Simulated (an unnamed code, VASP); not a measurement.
# Fe in VASP and in the unnamed code

```xyz
8
Lattice="4.3289 0.0000 0.0000 0.0000 4.3289 0.0000 0.0000 0.0000 4.3289" Properties=species:S:1:pos:R:3 pbc="T T T"
Fe    0.0000    4.3289    0.0000
Fe    2.1644    2.1644    2.1644
Fe    1.0822    4.3289    2.1644
Fe    3.2467    0.0000    2.1644
Fe    2.1644    1.0822    0.0000
Fe    2.1644    3.2467    0.0000
Fe    4.3289    2.1644    1.0822
Fe    4.3289    2.1644    3.2467
```

Alike in both runs: functional r2SCAN; k mesh 6 × 6 × 6; occupations fermi-dirac, width 0.1 eV; no spin polarisation.

The unnamed code relaxed the structure, and its values are those at the end. VASP's run is a single point on that final structure, the one shown.

```csv
,VASP,unnamed code
version,VASP 6.6.1,unnamed code
potentials or method,"VASP PAW PBE potentials, release 64 (Fe)","plane waves (500 eV) with PAW, scalar-relativistic"
plane-wave cutoff (eV),520,500
valence electrons in the cell,64,128
```

The unnamed code gave:

```
pressure (GPa) : 0.0
```

Estimate VASP's values.

pressure (GPa): 0.4.

The functional is the same, so the differences come from potentials, cutoffs and numerics. The two sets of potentials don't hold the same shells in valence.

Caveats: the PAW data sets were made with another functional, which shifts forces and pressure a little (VASP); the run has no spin polarisation. Spin polarisation is off, so any magnetic state and its effect on volume and gap are missing.
